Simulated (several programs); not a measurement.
**RbCl (CsCl type) from semi-empirical methods to plane-wave DFT**

RbCl, CsCl type, relaxed with r2SCAN in the unnamed code, was computed with several methods. Space group Pm-3m (No. 221), cubic; conventional cell a = 3.932 Å, 30.41 Å³ an atom. Rb has 8 Cl at 3.41 Å; Cl has 8 Rb at 3.41 Å. Simulation only: spin-unpolarised, and no claim that this is the phase found in nature.

```yaml
crystal:
  lattice:
    - [3.93245, 0.00000, 0.00000]
    - [0.00000, 3.93245, 0.00000]
    - [0.00000, 0.00000, 3.93245]
  atoms:
    - { symbol: Rb, position: [0.00000, 0.00000, 0.00000] }
    - { symbol: Cl, position: [0.50000, 0.50000, 0.50000] }
```

Gaps and times are for a single point on this cell; volume and bulk modulus come from each method's own relaxation or energy curve at fixed shape. Times are rough, from shared hosts (Arm Neoverse V2), and each method has its own mesh and cell size. The energy curve of PM7 (MOPAC) is jagged, so its SCF state, and with it the gap, is in doubt. A star marks a curve whose lowest point is an end point. PM6 (MOPAC), PM7 (MOPAC), GFN1-xTB (tblite), GFN2-xTB (tblite) treat a cluster of cells at its zone centre, which samples few k points: where these miss a band edge, the gap comes out too large for that reason alone. Gaps from k meshes are read at a limited set of points (mesh, symmetry points, PBE's band edges), so each method's own least gap may be somewhat smaller. Force fields have no electrons; where one was fitted to this phase, its volume and modulus reflect the fit. xTB and the PM methods were fitted mostly to molecules, and can miss a solid's gap by electronvolts. Minimal bases can be far off for gaps. Times of the plane-wave rungs are withheld (a dash), since they come from other jobs, hosts and meshes; the meshes of hybrids and Hartree-Fock don't converge their gaps to the digits shown. GLLB-SC's gap includes the derivative discontinuity. G0W0 is at finite bands, cutoff and mesh. d marks a direct gap, i an indirect one (no mark: not told apart), a dash a value that wasn't computed or didn't pass its checks.

```json
{"method": "PBEsol", "kind": "semilocal", "gap (eV)": "–", "own volume (Å³/atom)": "29.40", "bulk modulus (GPa)": "–", "atoms computed": "2", "processor time": "–"}
{"method": "ffield.eim (LAMMPS)", "kind": "force field", "gap (eV)": "–", "own volume (Å³/atom)": "–", "bulk modulus (GPa)": "–", "atoms computed": "2", "processor time": "–"}
{"method": "light PBE (260 eV, its own mesh)", "kind": "light plane-wave", "gap (eV)": "4.91 i", "own volume (Å³/atom)": "–", "bulk modulus (GPa)": "–", "atoms computed": "2", "processor time": "0.4 s"}
{"method": "PBE", "kind": "semilocal", "gap (eV)": "4.98 i", "own volume (Å³/atom)": "32.04", "bulk modulus (GPa)": "17", "atoms computed": "2", "processor time": "–"}
{"method": "LDA", "kind": "semilocal", "gap (eV)": "4.54 i", "own volume (Å³/atom)": "27.12", "bulk modulus (GPa)": "–", "atoms computed": "2", "processor time": "–"}
{"method": "GFN1-xTB (tblite)", "kind": "tight binding", "gap (eV)": "4.46", "own volume (Å³/atom)": "27.87", "bulk modulus (GPa)": "40", "atoms computed": "cluster", "processor time": "–"}
{"method": "r2SCAN", "kind": "semilocal", "gap (eV)": "5.76 i", "own volume (Å³/atom)": "30.41", "bulk modulus (GPa)": "21", "atoms computed": "2", "processor time": "–"}
{"method": "GFN2-xTB (tblite)", "kind": "tight binding", "gap (eV)": "4.83", "own volume (Å³/atom)": "–", "bulk modulus (GPa)": "–", "atoms computed": "cluster", "processor time": "–"}
{"method": "PM6 (MOPAC)", "kind": "semi-empirical", "gap (eV)": "11.18", "own volume (Å³/atom)": "–", "bulk modulus (GPa)": "–", "atoms computed": "cluster", "processor time": "–"}
{"method": "PM7 (MOPAC)", "kind": "semi-empirical", "gap (eV)": "2.68", "own volume (Å³/atom)": "–", "bulk modulus (GPa)": "–", "atoms computed": "cluster", "processor time": "–"}
{"method": "GLLB-SC (GPAW)", "kind": "model potential", "gap (eV)": "9.33", "own volume (Å³/atom)": "–", "bulk modulus (GPa)": "–", "atoms computed": "2", "processor time": "–"}
{"method": "PBE/SZV (CP2K)", "kind": "small basis", "gap (eV)": "3.95 i", "own volume (Å³/atom)": "33.95*", "bulk modulus (GPa)": "–", "atoms computed": "2", "processor time": "–"}
{"method": "PBE+SOC", "kind": "semilocal", "gap (eV)": "4.98 i", "own volume (Å³/atom)": "–", "bulk modulus (GPa)": "–", "atoms computed": "2", "processor time": "–"}
{"method": "PBE/DZVP (CP2K)", "kind": "small basis", "gap (eV)": "4.94 i", "own volume (Å³/atom)": "32.18", "bulk modulus (GPa)": "17", "atoms computed": "2", "processor time": "–"}
{"method": "PBE/single zeta (GPAW)", "kind": "small basis", "gap (eV)": "4.39 i", "own volume (Å³/atom)": "–", "bulk modulus (GPa)": "–", "atoms computed": "2", "processor time": "–"}
{"method": "Hartree-Fock", "kind": "exact exchange", "gap (eV)": "13.56 i", "own volume (Å³/atom)": "–", "bulk modulus (GPa)": "–", "atoms computed": "2", "processor time": "–"}
{"method": "DDH-PBE0", "kind": "hybrid", "gap (eV)": "8.12 i", "own volume (Å³/atom)": "–", "bulk modulus (GPa)": "–", "atoms computed": "2", "processor time": "–"}
{"method": "PBE0", "kind": "hybrid", "gap (eV)": "7.05 i", "own volume (Å³/atom)": "–", "bulk modulus (GPa)": "–", "atoms computed": "2", "processor time": "–"}
{"method": "HSE06", "kind": "hybrid", "gap (eV)": "6.32 i", "own volume (Å³/atom)": "31.29", "bulk modulus (GPa)": "–", "atoms computed": "2", "processor time": "–"}
{"method": "r2SCAN0", "kind": "hybrid", "gap (eV)": "7.49 i", "own volume (Å³/atom)": "–", "bulk modulus (GPa)": "–", "atoms computed": "2", "processor time": "–"}
{"method": "HSE06+SOC", "kind": "hybrid", "gap (eV)": "6.32 i", "own volume (Å³/atom)": "–", "bulk modulus (GPa)": "–", "atoms computed": "2", "processor time": "–"}
{"method": "G0W0@PBE (220 eV screening cutoff)", "kind": "many-body", "gap (eV)": "7.59", "own volume (Å³/atom)": "–", "bulk modulus (GPa)": "–", "atoms computed": "2", "processor time": "–"}
```

Against HSE06 (6.32 eV) the nearest gap at the points sampled is that of HSE06+SOC (0.00 eV) and the farthest that of Hartree-Fock (+7.24 eV). HSE06 is only a yardstick of convenience: for gaps this wide it usually falls short of measured ones, so a larger value can be the better one.

Volumes against r2SCAN's: PBEsol -3.3 %, PBE +5.4 %, LDA -10.8 %, GFN1-xTB (tblite) -8.3 %, PBE/DZVP (CP2K) +5.8 %, HSE06 +2.9 %.

Only the rows marked +SOC include spin-orbit coupling.
